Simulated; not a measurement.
Theory: DFT PBE, scalar-relativistic, plane waves, PAW. Settings: cutoff 420 eV, Γ-centred meshes spaced at most about 0.3 Å⁻¹, and about 0.25 Å⁻¹ or finer for metals (2π included), Gaussian smearing. No spin polarisation.

Each guess is relaxed in cell and atoms at zero pressure, on a coarse mesh first where it starts far from rest and then on a converged one. The steps can't lower the symmetry of the start, but it can rise. Energies are static (0 K, no zero-point motion).

Two unrelaxed guesses for Ge2Sb2Se:

A.

```cif
data_structure
_symmetry_space_group_name_H-M 'P-3m1'
_symmetry_Int_Tables_number 164
_cell_length_a 4.0216
_cell_length_b 4.0216
_cell_length_c 9.8194
_cell_angle_alpha 90.000
_cell_angle_beta 90.000
_cell_angle_gamma 120.000
_cell_volume 137.53
loop_
_atom_site_label
_atom_site_type_symbol
_atom_site_symmetry_multiplicity
_atom_site_Wyckoff_symbol
_atom_site_fract_x
_atom_site_fract_y
_atom_site_fract_z
_atom_site_occupancy
Ge1 Ge 2 d 0.33333 0.66667 0.34534 1
Sb1 Sb 2 d 0.33333 0.66667 0.84441 1
Se1 Se 1 b 0.00000 0.00000 0.50000 1
```

B.

```cif
data_structure
_symmetry_space_group_name_H-M 'I4/mmm'
_symmetry_Int_Tables_number 139
_cell_length_a 4.6524
_cell_length_b 4.6524
_cell_length_c 11.4960
_cell_angle_alpha 90.000
_cell_angle_beta 90.000
_cell_angle_gamma 90.000
_cell_volume 248.83
loop_
_atom_site_label
_atom_site_type_symbol
_atom_site_symmetry_multiplicity
_atom_site_Wyckoff_symbol
_atom_site_fract_x
_atom_site_fract_y
_atom_site_fract_z
_atom_site_occupancy
Ge1 Ge 4 d 0.00000 0.50000 0.25000 1
Sb1 Sb 4 e 0.00000 0.00000 0.37486 1
Se1 Se 2 a 0.00000 0.00000 0.00000 1
```

Question: Do they relax into the same structure? If not, which is lower?

Answer: No. A ends lower, by 138 meV/atom. A: P-3m1 at 27.5 Å³/atom → P-3m1 at 24.8 Å³/atom; B: I4/mmm at 24.9 Å³/atom → I4/mmm at 26.2 Å³/atom. Counting Ge or Sb atoms around Se (for each partner element, those within 1.25 times its shortest distance or 1.15 times the sum of covalent radii, where it is the nearest in units of that sum or under 1.3; the shortest distance is added where it exceeds 1.18 times the sum of covalent radii), the end of A has Se 6 from 2.9 Å and the end of B has Se 2. The end of B holds Sb–Sb pairs (shortest 2.94 Å); in the end of A the shortest Sb–Sb distance is 3.13 Å, near bonding range too. End of A. Conventional cell: a = 4.013 Å, c = 8.899 Å. Ge has 3 Se at 2.86 Å and 3 Sb at 2.89 Å; around Sb lie 3 Ge at 2.89 Å and 3 Sb at 3.13 Å; Se is surrounded by 6 Ge at 2.86 Å. End of B. Conventional cell: a = 5.462 Å, c = 8.793 Å. Ge is surrounded by 4 Sb at 2.83 Å; around Sb lie 4 Ge at 2.83 Å, 1 Se at 2.93 Å and 1 Sb at 2.94 Å; Se has 2 Sb at 2.93 Å.

Ends held by symmetry can be saddle points. Neither end is the lowest form computed: that has space group Cmc2_1 (No. 36) and lies 93 meV/atom below the better end. Even the lowest of the cells shown lies +0.10 eV/atom against the elements. These runs have no spin–orbit coupling, which can matter for Sb. Some structure types and database cells were kept out of the candidates from the start, so a known form may be missing.
